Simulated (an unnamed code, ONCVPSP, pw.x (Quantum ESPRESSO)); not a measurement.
Rb: does the ONCV potential hold in the solid?

* Element: Rb (Z = 37)
* Generator: ONCVPSP 4.0.1
* Type: optimised norm-conserving Vanderbilt (ONCV)
* Functional: PBE
* Relativity: scalar-relativistic
* Frozen core: [Ar] 3d10
* Valence charge: 9
* Reference configuration: 4s2 4p6 5s1
* Partial waves: 4s+5s: rc 2.90 bohr, ncon 3, nbas 8, qcut 4.3 1/bohr, 2 projectors; 4p: rc 2.30 bohr, ncon 4, nbas 7, qcut 7.5 1/bohr, 2 projectors, debl 3.3 Ha; d scattering state at 0.06 Ha: rc 2.40 bohr, ncon 4, nbas 8, qcut 4.6 1/bohr, 2 projectors, debl 2.9 Ha
* Local potential: polynomial inside 1.80 bohr (lpopt 5, dvloc0 3 Ha)
* Core correction: Teter function, fcfact 2.75, rcfact 1.3

Atomic tests: cutoffs needed: 11 Ha and 17 Ha (the cutoffs (Ha) at which the residual kinetic energy of the hardest occupied pseudo-wave falls to 1 and 0.1 mHa per electron); ghost test: no bound ghost flagged; no localised positive-energy state flagged; largest excitation error: +1.7 meV (all-electron minus pseudo) for 4s2 4p5 5s1, out of 4 test configurations.

Crystal test: fcc Rb in pw.x 7.5, no spin, 8³ k-points, Fermi–Dirac smearing 0.01 Ry, cutoffs 50/200 Ry. The reference is all-electron LAPW (unnamed code) with the same functional, mesh and smearing; V0 and B0 come from Birch–Murnaghan fits to the pressures at five volumes. Errors are pseudo minus all-electron; Δ is the rms difference of the E(V) curves that follow from these fits, minima aligned, over ±6 % about the mean V0. Mesh and smearing are coarse, so the numbers serve the comparison and aren't converged zero-temperature values; the lattice is a test structure that the element need not adopt.

| V (Å³/atom) | P all-electron (GPa) | P pseudo (GPa) |
| --- | --- | --- |
| 87.503 | 0.15 | 0.15 |
| 89.805 | 0.07 | 0.07 |
| 92.108 | -0.00 | -0.01 |
| 94.411 | -0.07 | -0.07 |
| 96.713 | -0.12 | -0.12 |

All-electron: a0 = 7.166 Å (V0 = 91.99 Å³/atom), B0 = 2.7 GPa.

Pseudopotential: mean pressure error (GPa): -0.00; a0 (Å): 7.164; a0 error (%): -0.02; B0 error (%): +0.1; Δ (meV/atom): 0.0.

Problem. At the middle volume, how do free energy and pressure move when the wave cutoff is lowered (ecutrho kept at four times it)?

Solution.

```csv
cutoff (Ry),shift of F (meV/atom),shift of P (GPa)
22,+185.7,-0.70
30,+37.7,-0.32
40,+1.9,-0.03
```

The run at the middle volume (29 k-points, 7 iterations) took about 11 s on one core of a shared host (Intel(R) Xeon(R) 6975P-C, 96 threads, 744 GiB, load 23).
